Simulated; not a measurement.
Two structures of PtSe₂ were relaxed with r2SCAN in a PAW code, without spin polarisation or spin-orbit coupling; one or both may be hypothetical. The rutile (P4_2/mnm) cell is metallic, which makes its energy uncertain on these meshes, by up to tens of meV an atom. The fluorite (Fm-3m) cell is metallic, which makes its energy uncertain on these meshes, by up to tens of meV an atom.

- rutile (P4_2/mnm): space group P4_2/mnm (No. 136), tetragonal; conventional cell a = 5.747 Å, c = 3.981 Å, 21.91 Å³ an atom. Pt is surrounded by 6 Se at 2.51–2.52 Å; Se is surrounded by 3 Pt at 2.51–2.52 Å.
- fluorite (Fm-3m): it is cubic, Fm-3m (No. 225); conventional cell a = 6.262 Å, 20.46 Å³ an atom. Pt is surrounded by 8 Se at 2.71 Å; Se is surrounded by 4 Pt at 2.71 Å.

The second lies 262 meV an atom above the first.

Q: Which of the two does pressure favour?

A: The denser one, fluorite (Fm-3m): its volume is smaller by 21.91 − 20.46 = 1.45 Å³ an atom (6.6 %), so its enthalpy H = E + PV rises more slowly.

Q: Estimate the pressure at which their enthalpies meet, taking both as rigid.

A: P ≈ ΔE/ΔV = 262 meV/1.45 Å³ = 180.7 meV/Å³, and 1 meV/Å³ is 0.16022 GPa: P ≈ 29.0 GPa. It is an estimate: the open phase usually compresses more, which shrinks ΔV and raises the pressure, and barriers, vibrations and other phases are left out.

Q: What does the energy difference amount to in temperature?

A: ΔE/k_B = 262/0.08617 = 3041 K, or 10.1 times k_B T at 300 K (a scale, not a transition temperature); as a molar quantity, 25.3 kJ per mole of atoms.

Cost: 4 of the runs behind this (inputs of 3 atoms) took 3.3 to 14 s of wall time each, on 2 threads of Arm Neoverse V1. For example: r2SCAN single point, 5.7 s; r2SCAN relaxation, 14 s. Launch command: `dft run input.yaml --threads 2 --pin off --max-ram 2211MiB --backend cpu --events-out ev --progress --plain --runs-dir out`. Each time covers all that its run computed. The hosts were shared, and the program was a development build.
